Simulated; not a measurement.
## Kick test of a cell of BeH₂

The cell was found from a structure generator's guess, not taken from experiment.

Method: DFT PBE, scalar-relativistic, plane waves, PAW. Plane waves to 420 eV, a k mesh through Γ of 6×6×6 on the computed 24-atom cell and Gaussian smearing (0.02 eV); no spin polarisation.

The cell below (24 atoms, space group Ia-3 (No. 206)) is relaxed within its symmetry.

```
Be H
1.0
    -3.64814    3.64814    3.64814
     3.64814   -3.64814    3.64814
     3.64814    3.64814   -3.64814
Be H
8 16
Direct
  0.21950 0.21950 0.21950
  0.50000 0.00000 0.28050
  0.28050 0.50000 0.00000
  0.00000 0.28050 0.50000
  0.78050 0.78050 0.78050
  0.50000 0.00000 0.71950
  0.71950 0.50000 0.00000
  0.00000 0.71950 0.50000
  0.44504 0.19504 0.25000
  0.25000 0.44504 0.19504
  0.19504 0.25000 0.44504
  0.00000 0.00000 0.00000
  0.30496 0.75000 0.05496
  0.75000 0.05496 0.30496
  0.50000 0.00000 0.50000
  0.05496 0.30496 0.75000
  0.50000 0.50000 0.00000
  0.00000 0.50000 0.50000
  0.55496 0.80496 0.75000
  0.75000 0.55496 0.80496
  0.80496 0.75000 0.55496
  0.69504 0.25000 0.94504
  0.25000 0.94504 0.69504
  0.94504 0.69504 0.25000
```

For the test it was strained at random (σ = 1.5 % a component), the atoms were moved at random (σ = 0.10 Å), and all was relaxed again on a coarse 4×4×4 mesh (in the run’s order of axes) with 0.10 eV smearing, with no symmetry imposed.

**Question.** Is the structure stable against such a distortion?

**Answer.** It returns, within 1 meV/atom of the unmoved cell on that mesh and with the same symmetry when read at 0.1 Å (P1 at 0.01 Å, so small strains and shifts remain). No instability shows in this cell; modes of other wave vectors, which need another repeat, aren't tested. Another cell of BeH2 relaxed alike, in I-43m, lies 25 meV/atom lower, so this cell isn't the stable form at this level.

Wall times, where recorded: PBE single point (24 atoms), 2.6 s; PBE cell relaxation (3 runs, 18 to 24 atoms), 8.8 to 73 s each. They ran on one thread of AMD EPYC 9R14 (Zen 4) or Arm Neoverse V1. Launch command: `dft run input.yaml --threads 1 --pin off --max-ram 2560MiB --backend cpu --events-out ev --progress --plain --runs-dir out`. The times give a sense of scale, and aren't a controlled comparison. The hosts were shared, so the times are rough. The program was a development build.
